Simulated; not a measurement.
Level of theory: DFT PBE, scalar-relativistic, plane waves, PAW. All cells share a 420 eV cutoff and Γ-centred k meshes spaced about 0.3 Å⁻¹ or finer (0.25 for metals, 2π included). No spin polarisation in the final relaxations.

All energies are static (0 K, no zero-point motion). All come from trial cells, and lower structures may exist.

**Question.** Which of these relaxed structures of Ga2AsSe4 is the lowest in energy?
A.

```cif
data_structure
_symmetry_space_group_name_H-M 'R-3m:H'
_symmetry_Int_Tables_number 166
_cell_length_a 3.8096
_cell_length_b 3.8096
_cell_length_c 39.7266
_cell_angle_alpha 90.000
_cell_angle_beta 90.000
_cell_angle_gamma 120.000
_cell_volume 499.30
loop_
_atom_site_label
_atom_site_type_symbol
_atom_site_symmetry_multiplicity
_atom_site_Wyckoff_symbol
_atom_site_fract_x
_atom_site_fract_y
_atom_site_fract_z
_atom_site_occupancy
Ga1 Ga 6 c 0.66667 0.33333 0.75568 1
As1 As 3 a 0.00000 0.00000 0.00000 1
Se1 Se 6 c 0.33333 0.66667 0.78627 1
Se2 Se 6 c 0.00000 0.00000 0.70721 1
```

B.

```cif
data_structure
_symmetry_space_group_name_H-M 'P-42m'
_symmetry_Int_Tables_number 111
_cell_length_a 5.5132
_cell_length_b 5.5132
_cell_length_c 6.4809
_cell_angle_alpha 90.000
_cell_angle_beta 90.000
_cell_angle_gamma 90.000
_cell_volume 196.99
loop_
_atom_site_label
_atom_site_type_symbol
_atom_site_symmetry_multiplicity
_atom_site_Wyckoff_symbol
_atom_site_fract_x
_atom_site_fract_y
_atom_site_fract_z
_atom_site_occupancy
Ga1 Ga 2 f 0.00000 0.50000 0.50000 1
As1 As 1 a 0.00000 0.00000 0.00000 1
Se1 Se 4 n 0.73440 0.73440 0.26439 1
```

C.

```cif
data_structure
_symmetry_space_group_name_H-M 'P-3m1'
_symmetry_Int_Tables_number 164
_cell_length_a 3.8615
_cell_length_b 3.8615
_cell_length_c 29.9866
_cell_angle_alpha 90.000
_cell_angle_beta 90.000
_cell_angle_gamma 120.000
_cell_volume 387.23
loop_
_atom_site_label
_atom_site_type_symbol
_atom_site_symmetry_multiplicity
_atom_site_Wyckoff_symbol
_atom_site_fract_x
_atom_site_fract_y
_atom_site_fract_z
_atom_site_occupancy
Ga1 Ga 2 d 0.66667 0.33333 0.74444 1
Ga2 Ga 2 c 0.00000 0.00000 0.04106 1
As1 As 2 c 0.00000 0.00000 0.61055 1
Se1 Se 2 c 0.00000 0.00000 0.78224 1
Se2 Se 2 d 0.66667 0.33333 0.66594 1
Se3 Se 2 d 0.33333 0.66667 0.56234 1
Se4 Se 2 d 0.33333 0.66667 0.07936 1
```

D.

```cif
data_structure
_symmetry_space_group_name_H-M 'I-4'
_symmetry_Int_Tables_number 82
_cell_length_a 6.3147
_cell_length_b 6.3147
_cell_length_c 9.7472
_cell_angle_alpha 90.000
_cell_angle_beta 90.000
_cell_angle_gamma 90.000
_cell_volume 388.67
loop_
_atom_site_label
_atom_site_type_symbol
_atom_site_symmetry_multiplicity
_atom_site_Wyckoff_symbol
_atom_site_fract_x
_atom_site_fract_y
_atom_site_fract_z
_atom_site_occupancy
Ga1 Ga 2 d 0.50000 0.00000 0.25000 1
Ga2 Ga 2 b 0.50000 0.50000 0.00000 1
As1 As 2 a 0.00000 0.00000 0.00000 1
Se1 Se 8 g 0.26968 0.74462 0.13212 1
```

**Answer.** C. It has space group P-3m1 (No. 164); the next, A, with space group R-3m (No. 166), lies 88 meV/atom higher. Counting Se atoms around As and Ga (those within 1.25 times the shortest such distance or 1.15 times the sum of covalent radii; a plus sign parts nearer from farther groups; a slash parts the counts of unlike sites), the lowest has Ga 3/4, As 6 and the next has Ga 3+3, As 6.

For metals, differences of a few meV/atom aren't resolved. Weakly bound directions are ill-defined at this level, which has no dispersion term (P-3m1, R-3m), and this can change margins and order among such cells. In R-3m, I-4, P-42m an odd number of electrons in the primitive cell allows no gap without spin; a larger cell or a magnetic state could open one. A magnetic state wasn't ruled out in cells without spin, among them R-3m, I-4, P-42m. With atoms moved at random, I-4 came back. Without a clear test, and held by symmetry: P-3m1, R-3m and P-42m. Some structure types and database cells were kept out of the candidates from the start, so a known form may be missing.

Time and hardware: 8 of the runs behind this (PBE cell relaxation; inputs of 7 to 14 atoms) took 56 s to 15 min of wall time each (median 2.2 min), on 1 to 4 threads of Intel Xeon Platinum 8375C (Ice Lake). Launch command of the longest: `dft run input.yaml --threads 1 --pin off --max-ram 2560MiB --backend cpu --events-out ev --progress --plain --runs-dir out`. The hosts were shared, so the times are rough. The program was a development build.
